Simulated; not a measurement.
## One input, then a changed one: TlF

First run: DFT, PBEsol, PAW with the program's default frozen-core files, scalar-relativistic.

Command: `dft run input.yaml --threads 1 --pin off --max-ram 2048MiB --backend cpu --events-out ev --progress --plain --runs-dir out` It took 3.1 s on 1 thread of INTEL(R) XEON(R) PLATINUM 8581C CPU @ 2.10GHz (Emerald Rapids), on a shared host, peak memory 0.43 GiB.

```yaml
crystal:
  lattice:
    - [-1.6746169786, 1.6746169786, 2.3684418251]
    - [1.6746169786, -1.6746169786, 2.3684418251]
    - [1.6746169786, 1.6746169786, -2.3684418251]
  atoms:
    - { symbol: Tl, position: [0.0, 0.0, 0.0] }
    - { symbol: F, position: [0.5, 0.5, 0.0] }
kpoints:
  mp_grid: { grid: [10, 10, 10] }
  band_path:
    path:
      - [0.0, 0.0, 0.0]
      - [0.0, 0.0, 0.5]
      - [0.25, 0.25, 0.25]
      - [0.0, 0.5, 0.0]
      - [0.0, 0.0, 0.0]
      - [0.5, 0.5, -0.5]
      - [0.3749814461, 0.6250185539, -0.3749814461]
      - [-0.3749814461, 0.3749814461, 0.3749814461]
      - [0.0, 0.0, 0.0]
    npoints: 6
scf:
  occupations: { method: fermi_dirac, width: 0.03 }
hamiltonian:
  xc: pbesol
  pseudopotentials: { kind: paw }
output:
  forces: true
  stress: true
  eigenvalues: true
  efg: { contact_densities: true }
  populations: true
```

The base volume is that of a database entry, with shape and atoms relaxed on PAW files at held volume, so it needn't be at zero pressure; the structure needn't be the stable phase, at rest or compressed.

This run: volume at 0.6 of the series' base cell.

It converges in 6 SCF iterations at a pressure of 57.7 GPa, cutoff 420 eV.

The input is then changed:

```diff
   occupations: { method: fermi_dirac, width: 0.03 }
+  convergence: { dr2_threshold: 1.0e-06 }
 hamiltonian:
   populations: true
+  write_density: true
+  write_potential: true
+  elf: true
+  volumetric_format: npy
```

What does the second run give?

It converges in 6 SCF iterations at a pressure of 57.7 GPa, cutoff 420 eV, free energy 0.0 meV/atom against the first run's.
